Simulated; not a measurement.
## PPd2: convergence with smearing width

The system is PPd2.

```
P Pd
1.0
     3.78878    0.00000    0.00000
    -1.89439    3.28118    0.00000
     0.00000    0.00000    3.89827
P Pd
1 2
Cartesian
  0.0173 0.0016 0.0018
  -0.0179 2.1346 0.0168
  1.8720 1.0840 0.0259
```

The cell was built by a generator and needn't be a form met in nature.

The cell isn't the ideal one: atoms moved at random, drawn with an rms of 0.05 Å.

```yaml
Program: an electronic-structure code
Task: convergence study
Functional: PBE
Potentials_or_basis: built-in PAW
Cutoff: "420 eV (not typed: the program's choice for these potentials)"
k_mesh: 6 × 6 × 5
Occupations: gaussian, width 0.3 eV
Spin: no spin polarisation
Hubbard_terms: Pd d U = 6 eV
```

These are the settings of the first run; the series varies smearing width, with any setting tied to it.

Hardware: 2 threads of Arm Neoverse V2 (shared host).

Question: The values tried are 0.3 eV, 0.2 eV, 0.15 eV, 0.1 eV, 0.05 eV, 0.025 eV, 0.01 eV, 0.005 eV, loosest first. From which on does the largest force stay within 0.005 eV/Å of the tightest run that finished?

Answer: From 0.01 eV on.

```tsv
smearing width	energy less the tightest run, at zero smearing (meV/atom)	pressure (GPa)	largest force (eV/Å)	SCF cycles	CPU time (s)	peak memory (GiB)
0.3 eV	-0.61	98.11	2.895	9	13	0.43
0.2 eV	-0.27	98.07	2.883	9	13	0.43
0.15 eV	-0.27	98.06	2.869	9	13	0.43
0.1 eV	-0.27	98.09	2.852	9	13	0.43
0.05 eV	-0.14	98.14	2.842	10	13	0.43
0.025 eV	-0.06	98.18	2.840	11	14	0.43
0.01 eV	-0.02	98.20	2.835	14	16	0.43
0.005 eV	0.00	98.21	2.831	16	17	0.43
```

Against the tightest run, the energy stays within 1 meV/atom from 0.3 eV on; the pressure stays within 0.1 GPa from 0.05 eV on. Narrower smearing needs a denser k mesh, so at a fixed mesh the narrowest width isn't the most accurate. The tightest run that finished is the yardstick and may itself not be fully converged.

Caveat, for the tightest run too: U without spin polarisation on a metal has little footing; the U is typed as a test and isn't derived for this compound.
